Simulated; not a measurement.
Level of theory: DFT PBE, scalar-relativistic, plane waves, PAW. All cells share a 420 eV cutoff and Γ-centred k meshes spaced about 0.3 Å⁻¹ or finer (0.25 for metals, 2π included). No spin polarisation.

Relaxed structures of Be₃AgRh₄, with energies over the first row. Coordination counts all near atoms (those within 1.25 times the shortest distance at each site; a plus sign parts nearer from farther groups; a slash parts the counts of unlike sites).

| # | form | sites | V (Å³/atom) | coordination | ΔE (meV/atom) |
| --- | --- | --- | --- | --- | --- |
| 1 | P-6m2 | Be 1f, 2h; Ag 1e; Rh 2g, 2g | 12.4 | Be 6+6, Ag 12, Rh 3+6/6+6 | 0 |
| 2 | Im-3m | Be 6b; Ag 2a; Rh 8c | 12.4 | Be 8+6, Ag 8+6, Rh 8+6 | 134 |

A further structure, relaxed alike:

```
Be Ag Rh
1.0
     2.75992    0.00000    0.00000
    -1.37996    2.39016    0.00000
     0.00000    0.00000   15.07482
Be Ag Rh
3 1 4
Direct
  0.00000 0.00000 0.50000
  0.00000 0.00000 0.27041
  0.00000 0.00000 0.72959
  0.00000 0.00000 0.00000
  0.33333 0.66667 0.84014
  0.33333 0.66667 0.38627
  0.66667 0.33333 0.15986
  0.66667 0.33333 0.61373
```

**Question.** Place it among the others.

**Answer.** It falls between rows 1 and 2, 19 meV/atom above row 1, with space group P-3m1 (No. 164) and 12.4 Å³/atom. Counting all near atoms, this cell and row 1 both have Be 6+6, Ag 12, Rh 3+6/6+6. Be on a site of symmetry -3m is surrounded by 6 Rh at 2.34 Å and 6 Be at 2.76 Å; Be on a site of symmetry 3m is surrounded by 6 Rh at 2.31–2.36 Å and 6 Be at 2.76 Å; Ag is surrounded by 6 Ag at 2.76 Å and 6 Rh at 2.89 Å; Rh on its first site is surrounded by 3 Be at 2.31 Å, 6 Rh at 2.76 Å and 3 Ag at 2.89 Å; 1 more site not described.

The k mesh leaves some 4 meV/atom of noise in the energy of each metallic cell. A magnetic state wasn't ruled out in cells without spin, among them P-6m2, P-3m1. Trial moments fell under 0.15 μB along the way in Im-3m; another start might hold them. Row 1 has imaginary phonons (to 92i cm⁻¹), so it is a saddle point at this level. A kick in its own cell came back all the same. Other cells relaxed within their symmetry can be saddle points.

Wall time of the runs, where recorded: PBE single point (3 runs, 8 atoms), 9.3 to 11 s each on one thread; PBE cell relaxation (3 runs, 8 atoms), 35 to 74 s each on one thread; PBE phonon run, 10 min on 3 threads. They ran on Intel Xeon Platinum 8488C (Sapphire Rapids). Launch command of the longest: `dft run input.yaml --threads 3 --pin off --max-ram 7680MiB --backend cpu --events-out ev --progress --plain --runs-dir out`. This isn't a like-for-like benchmark. The hosts were shared, and the program was a development build.
